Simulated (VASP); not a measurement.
A VASP 6.6.1 single-point calculation on YP

INCAR

```
ISMEAR = -1
NBANDS = 15
LWAVE = .FALSE.
LREAL = .FALSE.
ALGO = Normal
EDIFF = 1E-7
PREC = Accurate
SIGMA = 0.02
LASPH = .TRUE.
NELM = 120
GGA = 91
ISYM = -1
IBRION = -1
ISIF = 2
LCHARG = .FALSE.
NSW = 0
ENCUT = 520
```

KPOINTS

```
KPOINTS created by Atomic Simulation Environment
0
Gamma
4 4 4
0 0 0
```

POSCAR

```
Y  P
 1.0000000000000000
    -0.0000000000000000    2.8419402380467380    2.8419402380467380
     2.8419402380467380    0.0000000000000000    2.8419402380467380
     2.8419402380467380    2.8419402380467380   -0.0000000000000000
 Y   P
   1   1
Cartesian
 -0.0000000000000000 -0.0000000000000000 -0.0000000000000000
  2.8419402380467385  2.8419402380467385  2.8419402380467385
```

The recommended PBE PAW datasets give the neutral cell 16 valence electrons.

Command

```
mpirun -np 1 vasp_std
```

OSZICAR

```
N       E                     dE             d eps       ncg     rms          rms(c)
DAV:   1     0.443968795654E+02    0.44397E+02   -0.76431E+03  1920   0.100E+03
DAV:   2    -0.137630764706E+02   -0.58160E+02   -0.54076E+02  2537   0.194E+02
DAV:   3    -0.163337501277E+02   -0.25707E+01   -0.25506E+01  2740   0.304E+01
DAV:   4    -0.164165093231E+02   -0.82759E-01   -0.82733E-01  2460   0.540E+00
DAV:   5    -0.164182767930E+02   -0.17675E-02   -0.17674E-02  2726   0.652E-01    0.277E+01
DAV:   6    -0.151755080749E+02    0.12428E+01   -0.16809E+00  2228   0.775E+00    0.215E+01
DAV:   7    -0.151345934641E+02    0.40915E-01   -0.44945E-01  2601   0.402E+00    0.905E+00
DAV:   8    -0.151311005370E+02    0.34929E-02   -0.53167E-02  2417   0.136E+00    0.437E-01
DAV:   9    -0.151308469318E+02    0.25361E-03   -0.24458E-03  2200   0.326E-01    0.195E-01
DAV:  10    -0.151308751461E+02   -0.28214E-04   -0.48926E-04  2151   0.176E-01    0.156E-01
DAV:  11    -0.151308640761E+02    0.11070E-04   -0.46767E-05  2396   0.420E-02    0.319E-02
DAV:  12    -0.151308623719E+02    0.17042E-05   -0.52751E-06  2347   0.185E-02    0.123E-02
DAV:  13    -0.151308626095E+02   -0.23761E-06   -0.47530E-07  2487   0.496E-03    0.154E-02
DAV:  14    -0.151308623682E+02    0.24129E-06   -0.18565E-07  2156   0.368E-03    0.704E-04
DAV:  15    -0.151308623418E+02    0.26434E-07   -0.98349E-09  1128   0.768E-04
   1 F= -.15130862E+02 E0= -.15130862E+02  d E =-.437255E-09
```

Standard output (part)

```
POSCAR found type information on POSCAR Y P
 POSCAR found :  2 types and       2 ions
 LDA part: xc-table for (Slater(with rela. corr.)+CA(PZ))
 , standard interpolation
 POSCAR, INCAR and KPOINTS ok, starting setup
 WAVECAR not read
 entering main loop
```

From OUTCAR

```
k-points           NKPTS =     64   k-points in BZ     NKDIM =     64   number of bands    NBANDS=     15

   NELECT =      16.0000    total number of electrons

   dimension x,y,z NGX =    30 NGY =   30 NGZ =   30
   dimension x,y,z NGXF=    60 NGYF=   60 NGZF=   60

  energy-cutoff  :      520.00
  volume of cell :       45.91
      direct lattice vectors                 reciprocal lattice vectors
     0.000000000  2.841940238  2.841940238    -0.175936142  0.175936142  0.175936142
     2.841940238  0.000000000  2.841940238     0.175936142 -0.175936142  0.175936142
     2.841940238  2.841940238  0.000000000     0.175936142  0.175936142 -0.175936142

 k-points in reciprocal lattice and weights: KPOINTS created by Atomic Simulation Env
   0.00000000  0.00000000  0.00000000       0.016
   0.25000000  0.00000000  0.00000000       0.016
   0.50000000  0.00000000  0.00000000       0.016
  -0.25000000  0.00000000  0.00000000       0.016
   0.00000000  0.25000000  0.00000000       0.016
   0.25000000  0.25000000  0.00000000       0.016
   0.50000000  0.25000000  0.00000000       0.016
  -0.25000000  0.25000000  0.00000000       0.016
   ...

 E-fermi :   4.3397

 k-point     1 :       0.0000    0.0000    0.0000
  band No.  band energies     occupation
      1     -37.6635      2.00000
      2     -17.6630      2.00000
      3     -17.6630      2.00000
      4     -17.6630      2.00000
      5      -5.9672      2.00000
      6       4.7436      0.00000
      7       4.7436      0.00000
      8       4.7436      0.00000
      9       5.8683      0.00000
     10       5.8683      0.00000
     11       5.8683      0.00000
     12       6.5590      0.00000
     13       6.5590      0.00000
     14       8.7653      0.00000
     15      12.6793      0.00000

 k-point     2 :       0.2500    0.0000    0.0000
  band No.  band energies     occupation
      1     -37.6551      2.00000
      2     -17.7918      2.00000
      3     -17.6753      2.00000
      4     -17.6753      2.00000
      5      -5.2776      2.00000
      6       1.9898      2.00000
      7       3.1353      2.00000
      8       3.1353      2.00000
      9       6.6647      0.00000
     10       6.8697      0.00000
     11       6.8697      0.00000
     12       9.2474      0.00000
     13       9.2474      0.00000
     14      10.9161      0.00000
     15      13.7195      0.00000

 k-point     3 :       0.5000    0.0000    0.0000
  band No.  band energies     occupation
      1     -37.6467      2.00000
      2     -17.9153      2.00000
      3     -17.6875      2.00000
      4     -17.6875      2.00000
      5      -4.3583      2.00000
      6       0.1635      2.00000
      7       2.3671      2.00000
      8       2.3671      2.00000
      9       8.3615      0.00000
     10       8.4846      0.00000
     11       8.4846      0.00000
     12       8.8013      0.00000
     13      11.6537      0.00000
     14      11.6537      0.00000
     15      12.5396      0.00000

 ...

  Total       -0.1653396     -0.1653386     -0.1653327     -0.0000004     -0.0000006     -0.0000007
  in kB       -5.7704907     -5.7704554     -5.7702497     -0.0000147     -0.0000212     -0.0000229
  external PRESSURE =      -5.7703986 kB  Pullay stress =       0.0000000 kB

 POSITION                                       TOTAL-FORCE (eV/Angst)
 -----------------------------------------------------------------------------------
      0.00000      0.00000      0.00000         0.000000     -0.000000     -0.000000
      2.84194      2.84194      2.84194        -0.000000      0.000000      0.000000
 -----------------------------------------------------------------------------------
    total drift:                               -0.000000     -0.000000      0.000000

  FREE ENERGIE OF THE ION-ELECTRON SYSTEM (eV)
  ---------------------------------------------------
  free  energy   TOTEN  =       -15.1308623418 eV

  energy  without entropy=      -15.1308623414  energy(sigma->0) =      -15.13086234
```

It converged. Results: gap between bands v and c on the k mesh -0.78 eV (bands overlap: a metal); least direct gap on the k mesh 0.28 eV; pressure -0.6 GPa. Band v is the last that the valence electrons fill when counted band by band, and c is the next.

On sound settings r²SCAN gives a gap of -0.51 eV on its mesh and a pressure of -0.1 GPa for the intended cell.

The run took about 43 s on one core of a shared host (Intel Xeon Platinum 8488C) and held 0.21 GiB at most.
